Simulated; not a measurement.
**Energy ranking of In5TeMo2 structures**

Level of theory: DFT PBE, scalar-relativistic, plane waves, PAW. All cells share a 420 eV cutoff and Γ-centred k meshes spaced at most about 0.3 Å⁻¹ (about 0.25 or finer for metals, 2π included). No spin polarisation.

Formation energies are uncorrected and refer to the elements' standard structures at the same level.

Temperature and zero-point effects are left out. The comparison covers the computed candidates alone. These runs have no spin–orbit coupling, which can matter for Te. The reference form of Te is held partly by dispersion forces, which this level lacks.

Invented guesses were relaxed alike, and ends that match in structure were merged. ΔE counts from the first row. Coordination counts In or Mo atoms around Te (for each partner element, those within 1.25 times its shortest distance or 1.15 times the sum of covalent radii, where it is the nearest in units of that sum or under 1.3; a plus sign parts groups by distance over the sum of covalent radii; the shortest distance is added where it exceeds 1.18 times the sum of covalent radii). The ends were matched against large subsets of the Crystallography Open Database and the Materials Project, so a missing match doesn't prove that a structure is unreported.

| # | reached from | type and space group | atoms | Å³/atom | coordination | ΔE (meV/atom) | gap on mesh (eV) | in databases |
| --- | --- | --- | --- | --- | --- | --- | --- | --- |
| 1 | a cell proposed by chemical analogy | Pnnm (No. 58) | 16 | 25.1 | Te 2+8 | 0 | 0.00 | no match |
| 2 | a cell proposed by chemical analogy | Cmmm (No. 65) | 16 | 25.1 | Te 2+8+2 | 11 | 0.00 | no match |
| 3 | a cell proposed by chemical analogy | P4mm (No. 99) | 8 | 24.3 | Te 8 from 3.6 Å | 40 | 0.00 | no match |

The lowest: Space group Pnnm (No. 58), orthorhombic, a = 6.931 Å, b = 7.136 Å, c = 8.117 Å. In on a site of symmetry 2/m is surrounded by 2 Mo at 2.77 Å and 8 In at 3.29–3.30 Å; around In on a site of symmetry 1 lie 3 Mo at 2.85–2.96 Å, 2 Te at 3.24–3.36 Å and 3 In at 3.29–3.45 Å; around Te lie 2 Mo at 2.75 Å and 8 In at 3.24–3.36 Å; around Mo lie 1 Mo at 2.58 Å, 1 Te at 2.75 Å and 7 In at 2.77–2.96 Å. Its energy over the elements is +0.08 eV/atom. A positive value: parting into the elements would lower its energy. An observed structure of this formula, if there is one, may be missing.

```cif
data_structure
_symmetry_space_group_name_H-M 'Pnnm'
_symmetry_Int_Tables_number 58
_cell_length_a 6.9313
_cell_length_b 7.1362
_cell_length_c 8.1165
_cell_angle_alpha 90.000
_cell_angle_beta 90.000
_cell_angle_gamma 90.000
_cell_volume 401.47
loop_
_atom_site_label
_atom_site_type_symbol
_atom_site_symmetry_multiplicity
_atom_site_Wyckoff_symbol
_atom_site_fract_x
_atom_site_fract_y
_atom_site_fract_z
_atom_site_occupancy
In1 In 2 d 0.00000 0.50000 0.50000 1
In2 In 8 h 0.32467 0.67148 0.75525 1
Te1 Te 2 c 0.50000 0.00000 0.50000 1
Mo1 Mo 4 g 0.87243 0.13173 0.50000 1
```

The second: Space group Cmmm (No. 65), orthorhombic, a = 9.902 Å, b = 9.939 Å, c = 8.147 Å. In on a site of symmetry 2/m is surrounded by 2 Mo at 2.75 Å and 8 In at 3.20–3.28 Å; In on a site of symmetry m has 3 Mo at 2.82–2.97 Å, 3 In at 3.28–3.36 Å, 2 Te at 3.33 Å and 4 In at 3.60–3.74 Å; around Te lie 2 Mo at 2.75 Å, 8 In at 3.33–3.38 Å and 2 In at 4.07 Å; around Mo on a site of symmetry m2m lie 1 Mo at 2.59 Å and 8 In at 2.75–2.90 Å; 2 more sites not described. Counting In or Mo atoms around Te, the first has Te 2+8 and the second has Te 2+8+2. Cells relaxed within their symmetry can be saddle points.

```cif
data_structure
_symmetry_space_group_name_H-M 'Cmmm'
_symmetry_Int_Tables_number 65
_cell_length_a 9.9021
_cell_length_b 9.9388
_cell_length_c 8.1466
_cell_angle_alpha 90.000
_cell_angle_beta 90.000
_cell_angle_gamma 90.000
_cell_volume 801.75
loop_
_atom_site_label
_atom_site_type_symbol
_atom_site_symmetry_multiplicity
_atom_site_Wyckoff_symbol
_atom_site_fract_x
_atom_site_fract_y
_atom_site_fract_z
_atom_site_occupancy
In1 In 4 f 0.25000 0.75000 0.50000 1
In2 In 8 n 0.50000 0.16904 0.25542 1
In3 In 8 o 0.17907 0.00000 0.26777 1
Te1 Te 4 e 0.25000 0.25000 0.00000 1
Mo1 Mo 4 j 0.50000 0.63028 0.50000 1
Mo2 Mo 4 g 0.36984 0.00000 0.00000 1
```

Some types were kept out of the candidates beforehand, so the set may lack a known form.
